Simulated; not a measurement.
# Notes on YbAg

```
CELL_PARAMETERS angstrom
3.47285 0.00000 0.00000
0.00000 3.47285 0.00000
0.00000 0.00000 3.47285
ATOMIC_POSITIONS crystal
Yb 0.50000 0.50000 0.50000
Ag 0.00000 0.00000 0.00000
```

Level: PBE, with U = 6.52 eV and J = 0.72 eV on Yb f (all-electron-ortho-atomic projectors), no spin polarisation; 420 eV; 7×7×7 Γ-centred mesh; gaussian occupations (width 0.0596 eV); the program, fixed geometry.

(1) Describe some of the short contacts.

(2) Is the cell too large or too small?

(3) What happens at the Fermi level?

(4) How is the charge shared?

Origin: a known structure type with other elements, at an estimated volume, so it need not be a known compound. Caveats: no spin polarisation, so a magnetic state may lie lower.

Results:

(1) Yb–Ag at 3.01 Å: least valence density 0.18 e/Å³ and ELF 0.12 there. Yb–Yb at 3.47 Å: least valence density 0.08 e/Å³ and ELF 0.07 there. Ag–Ag at 3.47 Å: least valence density 0.14 e/Å³ and ELF 0.29 there. Both are smooth PAW fields, read partly inside the augmentation spheres.

(2) The pressure is 13.2 GPa (compression positive), so with the atoms held at these fractions the cell would first expand.

(3) It is a metal, with about 1.5 states/eV a cell as the mean within 0.25 eV of the Fermi level, mostly Yb d (66 %) and Yb s (12 %).

(4) Bader charges in e: Yb +1.08, Ag -1.08. In the mean Yb gives up most and Ag takes most.

Timing: the run behind this (2 atoms in its input) took 12 s of wall time on one thread (processor not recorded). The program was a development build.
